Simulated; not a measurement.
The elements of this relaxed trial crystal are hidden behind letters.

```
lattice vectors (Å)
   4.1843    0.0000    0.0000
  -2.0921    3.6237    0.0000
   0.0000    0.0000    6.1483
fractional positions
X 0.0000 0.0000 0.5000
X 0.0000 0.0000 0.0000
Z 0.5000 0.0000 0.9219
Z 0.0000 0.5000 0.9219
Z 0.5000 0.5000 0.9219
Z 0.5000 0.0000 0.0781
Z 0.0000 0.5000 0.0781
Z 0.5000 0.5000 0.0781
```

Computed with DFT PBE, scalar-relativistic, plane waves, PAW. Cutoff 420 eV, Γ-centred 12×12×6 mesh (8-atom cell), Gaussian smearing of 0.10 eV, no spin polarisation.

- Space group: P6/mmm (No. 191)
- Conventional cell: a = 4.184 Å, c = 6.148 Å
- Volume per atom: 11.65 Å³
- Density: 6.34 g/cm³
- Energy over the elements: +0.33 eV/atom
- Gap on the 12×12×6 mesh of the 8-atom cell: 0 eV (a metal)

Energies are uncorrected and count from the elements' standard states at the same level.

Question: X is a lanthanide and Z is an s-block element of period 1. Which elements are they?

Answer: X = Lu, Z = H, so the formula is LuH3. Density times volume gives a mean mass of 6.34 × 11.65/1.6605 = 44.5 u per atom, and this set has 44.5 u. Among the elements that the hints allow, only these give it. Lu on its first site has 2 Lu at 3.07 Å and 12 H at 3.33 Å; Lu on its second site has 12 H at 2.15 Å and 2 Lu at 3.07 Å; H is surrounded by 1 H at 0.96 Å, 4 H at 2.09 Å, 2 Lu at 2.15 Å, 4 H at 2.30 Å and 2 Lu at 3.33 Å.

Symmetry constrained the relaxation, so the result can be a saddle point.

Wall time of the runs with 8 atoms in the input, where recorded: PBE single point, 5.2 s; PBE cell relaxation (2 runs), 47 s to 1.7 min each. They ran on one thread of Arm Neoverse V1. Launch command: `dft run input.yaml --threads 1 --pin off --max-ram 2560MiB --backend cpu --events-out ev --progress --plain --runs-dir out`. The times give a sense of scale, and aren't a controlled comparison. The hosts were shared with other jobs. The program was a development build.
